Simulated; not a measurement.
Base run

Input (lattice in Å, positions in fractions of it; a bare `kind: paw` takes the build's default datasets)
```yaml
crystal:
  lattice:
    - [4.695, 0, 0]
    - [0, 4.695, 0]
    - [0, 0, 3.18]
  atoms:
    - { symbol: Co, position: [0, 0, 0], spin: 3 }
    - { symbol: Co, position: [0.5, 0.5, 0.5], spin: -3 }
    - { symbol: F, position: [0.303, 0.303, 0] }
    - { symbol: F, position: [0.697, 0.697, 0] }
    - { symbol: F, position: [0.803, 0.197, 0.5] }
    - { symbol: F, position: [0.197, 0.803, 0.5] }
kpoints:
  mp_grid: { grid: [4, 4, 6] }
hamiltonian:
  xc: pbe
  pseudopotentials: { kind: paw }
  hubbard: { sites: [{ species: Co, l: d, u_eff: 3.5 }] }
scf:
  occupations: { method: fixed }
output:
  forces: true
  stress: true
  eigenvalues: true
magnetization:
  spin_polarized: true
```

The calculation used an electronic-structure code, PBE+U, plane waves, PAW datasets (generated soft set 1).

The cutoff used is 420 eV.

The stress includes the program's correction for the finite plane-wave basis.

The base run takes the build's default projectors for U.

It gives a pressure of 5.50 GPa and an rms force of 0.026 eV/Å, with a gap of 3.51 eV on the mesh.

Q: What changes with orthogonalised all-electron atomic projectors for U?

A: The pressure goes down by 0.03 GPa, the forces move by 0.1 meV/Å (rms), the gap doesn't move by more than 0.01 eV.

Q: What changes with atomic projectors for U?

A: The pressure increases by 0.84 GPa, the forces move by 4.7 meV/Å (rms), the gap drops by 0.20 eV.

A gap read on the mesh is an upper bound of this method's gap, since the mesh can miss a band edge. With open shells the self-consistent state may not be the lowest one. Semilocal functionals give gaps that mostly lie well below measured ones.
